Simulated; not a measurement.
Space group I4/mmm (No. 139). a = 3.142 Å, b = 3.142 Å, c = 17.658 Å, α = 90.00°, β = 90.00°, γ = 90.00°
| atom | site | symmetry | x | y | z |
| --- | --- | --- | --- | --- | --- |
| W | 4e | 4mm | 0.5000 | 0.5000 | 0.1168 |
| W | 2a | 4/mmm | 0.0000 | 0.0000 | 0.0000 |
| W | 4e | 4mm | 0.5000 | 0.5000 | 0.2969 |
| C | 2b | 4/mmm | 0.5000 | 0.5000 | 0.0000 |

Equation of state of this W₅C structure (not necessarily the ground state), with shape and atoms relaxed at each volume where symmetry leaves them free. It has no gap at any of these volumes. Method: DFT PBE, scalar-relativistic, plane waves, PAW.

Plane waves to 420 eV, a k mesh through Γ of 14×14×14 on the computed 6-atom cell and Gaussian smearing (0.10 eV); no spin polarisation.

```
V (Å³/atom)  E − E(largest V) (meV/atom)  P (GPa)
     13.217                        86.64    35.17
     13.653                        10.08    21.54
     14.089                       -32.23     9.91
     14.525                       -45.28    -0.03
     14.960                       -33.32    -8.52
     15.396                         0.00   -15.76
```

Q: Fit a third-order Birch–Murnaghan equation, E = E0 + (9V0B0/16)·[(x − 1)³B0' + (x − 1)²(6 − 4x)] with x = (V0/V)^(2/3), to E(V).

A: V0 = 14.52 Å³/atom, B0 = 306 GPa, B0' = 4.2.

Spin-orbit coupling is left out, which matters for the bands of heavy elements.

The cell was found from a proposed guess, not taken from experiment.

Run times: of two of the runs behind this (PBE cell relaxation; inputs of 6 atoms), the shorter took 57 s of wall time and the longer 4.3 min, on one thread of Arm Neoverse V2. Launch command: `dft run input.yaml --threads 1 --pin off --max-ram 2560MiB --backend cpu --events-out ev --progress --plain --runs-dir out`. The hosts were shared, so the times are rough. The program was a development build.
